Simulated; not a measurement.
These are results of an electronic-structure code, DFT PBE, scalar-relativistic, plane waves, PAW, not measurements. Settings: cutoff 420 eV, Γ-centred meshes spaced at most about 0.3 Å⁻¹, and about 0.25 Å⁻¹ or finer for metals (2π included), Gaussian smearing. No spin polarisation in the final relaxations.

Temperature and zero-point effects are left out. All come from trial cells, and lower structures may exist.

Problem. These unrelaxed guesses for MgZr2N are each relaxed within their symmetry. Order them by the energy at which they end, lowest first.
A.

```cif
data_structure
_symmetry_space_group_name_H-M 'P4/mmm'
_symmetry_Int_Tables_number 123
_cell_length_a 3.2030
_cell_length_b 3.2030
_cell_length_c 6.4090
_cell_angle_alpha 90.000
_cell_angle_beta 90.000
_cell_angle_gamma 90.000
_cell_volume 65.75
loop_
_atom_site_label
_atom_site_type_symbol
_atom_site_symmetry_multiplicity
_atom_site_Wyckoff_symbol
_atom_site_fract_x
_atom_site_fract_y
_atom_site_fract_z
_atom_site_occupancy
Mg1 Mg 1 b 0.00000 0.00000 0.50000 1
Zr1 Zr 2 h 0.50000 0.50000 0.26389 1
N1 N 1 a 0.00000 0.00000 0.00000 1
```

B.

```cif
data_structure
_symmetry_space_group_name_H-M 'P-3m1'
_symmetry_Int_Tables_number 164
_cell_length_a 3.3671
_cell_length_b 3.3671
_cell_length_c 5.6989
_cell_angle_alpha 90.000
_cell_angle_beta 90.000
_cell_angle_gamma 120.000
_cell_volume 55.95
loop_
_atom_site_label
_atom_site_type_symbol
_atom_site_symmetry_multiplicity
_atom_site_Wyckoff_symbol
_atom_site_fract_x
_atom_site_fract_y
_atom_site_fract_z
_atom_site_occupancy
Mg1 Mg 1 b 0.00000 0.00000 0.50000 1
Zr1 Zr 2 d 0.33333 0.66667 0.23212 1
N1 N 1 a 0.00000 0.00000 0.00000 1
```

C.

```cif
data_structure
_symmetry_space_group_name_H-M 'P-6m2'
_symmetry_Int_Tables_number 187
_cell_length_a 3.4820
_cell_length_b 3.4820
_cell_length_c 4.7925
_cell_angle_alpha 90.000
_cell_angle_beta 90.000
_cell_angle_gamma 120.000
_cell_volume 50.32
loop_
_atom_site_label
_atom_site_type_symbol
_atom_site_symmetry_multiplicity
_atom_site_Wyckoff_symbol
_atom_site_fract_x
_atom_site_fract_y
_atom_site_fract_z
_atom_site_occupancy
Mg1 Mg 1 a 0.00000 0.00000 0.00000 1
Zr1 Zr 2 h 0.33333 0.66667 0.23634 1
N1 N 1 f 0.66667 0.33333 0.50000 1
```

Solution. B (ends in P-3m1, 0 meV/atom), C (ends in P-6m2, 291 meV/atom), A (ends in P4/mmm, 0.58 eV/atom).

With atoms moved at random, P-3m1 came back. Other cells relaxed within their symmetry can be saddle points. Some types were kept out of the candidates beforehand, so the set may lack a known form.

Cost: 3 of the runs behind this (PBE cell relaxation; inputs of 4 atoms) took 70 s to 1.7 min of wall time each, on one thread of Arm Neoverse V1. Launch command: `dft run input.yaml --threads 1 --pin off --max-ram 2560MiB --backend cpu --events-out ev --progress --plain --runs-dir out`. The hosts were shared, so the times are rough. The program was a development build.
